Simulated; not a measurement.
These are results of DFT PBE, scalar-relativistic, plane waves, PAW, not measurements. All cells share a 420 eV cutoff and Γ-centred k meshes spaced at most about 0.3 Å⁻¹ (about 0.25 or finer for metals, 2π included). Spin is collinear in cells that carry moments; the others ran without spin or lost their moments.

These are static total energies at zero pressure.

Compare these two cells of Mg₃NiS₄, each relaxed at this level.

A. (parallel moments up to 1.3 μB)

```yaml
crystal:
  lattice:
    - [5.58106, 0.00000, 0.00000]
    - [0.00000, 5.58106, 0.00000]
    - [0.00000, 0.00000, 5.58106]
  atoms:
    - { symbol: Mg, position: [0.50000, 0.00000, 0.00000] }
    - { symbol: Mg, position: [0.00000, 0.00000, 0.50000] }
    - { symbol: Mg, position: [0.00000, 0.50000, 0.00000] }
    - { symbol: Ni, position: [0.50000, 0.50000, 0.50000] }
    - { symbol: S, position: [0.73827, 0.26173, 0.73827] }
    - { symbol: S, position: [0.73827, 0.73827, 0.26173] }
    - { symbol: S, position: [0.26173, 0.26173, 0.26173] }
    - { symbol: S, position: [0.26173, 0.73827, 0.73827] }
```

B. (no moments)

```yaml
crystal:
  lattice:
    - [3.63701, 0.00000, 0.00000]
    - [0.00000, 3.63701, 0.00000]
    - [0.00000, 0.00000, 10.11530]
  atoms:
    - { symbol: Mg, position: [0.00000, 0.00000, 0.75805] }
    - { symbol: Mg, position: [0.00000, 0.00000, 0.24195] }
    - { symbol: Mg, position: [0.50000, 0.50000, 0.50000] }
    - { symbol: Ni, position: [0.50000, 0.50000, 0.00000] }
    - { symbol: S, position: [0.00000, 0.00000, 0.00000] }
    - { symbol: S, position: [0.50000, 0.50000, 0.23361] }
    - { symbol: S, position: [0.00000, 0.00000, 0.50000] }
    - { symbol: S, position: [0.50000, 0.50000, 0.76639] }
```

Task: Which is lower in energy, and by how much?

Result: B is lower, by 38 meV/atom. A has Mg and Ni ordered on zinc blende sites, space group P-43m (No. 215), 21.7 Å³/atom and no gap on its mesh; B has Mg and Ni ordered on rock salt sites, space group P4/mmm (No. 123), 16.7 Å³/atom and no gap. Counting S atoms around Mg and Ni (those within 1.25 times the shortest such distance or 1.15 times the sum of covalent radii), A has Mg 4, Ni 4 and B has Mg 6, Ni 6. Their magnetic states differ too. The denser one is the lower, and pressure would at first widen the difference. In A, Mg is surrounded by 4 S at 2.46 Å; around Ni lie 4 S at 2.30 Å; S has 1 Ni at 2.30 Å and 3 Mg at 2.46 Å. In B, Mg on a site of symmetry 4mm has 6 S at 2.45–2.61 Å; Ni is surrounded by 2 S at 2.36 Å and 4 S at 2.57 Å; around S on a site of symmetry 4/mmm lie 2 Mg at 2.45 Å and 4 Ni at 2.57 Å; 3 more sites not described. Both come from invented guesses. Checks on B: imaginary modes on a 2×2×1 q mesh (to 129i cm⁻¹).

No Hubbard U is applied to the 3d shell of Ni. The magnetic state reached may not be the lowest. Cells relaxed within their symmetry can be saddle points. Some structure types and database cells were kept out of the candidates from the start, so a known form may be missing.

The rock-salt-type ordering B is favoured by 38 meV/atom, in keeping with the ionic character of Mg–S bonding: six neighbours give more electrostatic attraction than four, although the individual bonds are mostly longer. Octahedral sites also suit Ni(II), whose d⁸ shell gains more ligand-field energy there than in a tetrahedron. The fit is imperfect, however. Ni has two S at 2.36 Å and four weaker contacts at 2.57 Å, probably because the Mg–S framework stretches the shared in-plane lattice.

The absence of moments in B is unexpected for nearly octahedral Ni(II), which normally has two unpaired eg electrons; the spin treatment or an overly delocalised d shell may be responsible. In A, a partly filled t₂ shell in cubic symmetry favours a metallic band state, which a Jahn–Teller distortion or stronger correlation could split. The missing gaps are therefore weak evidence for real metallicity. B's imaginary modes mean that it is not a minimum, so the energy difference ranks these two ordered cells without establishing a ground-state structure.
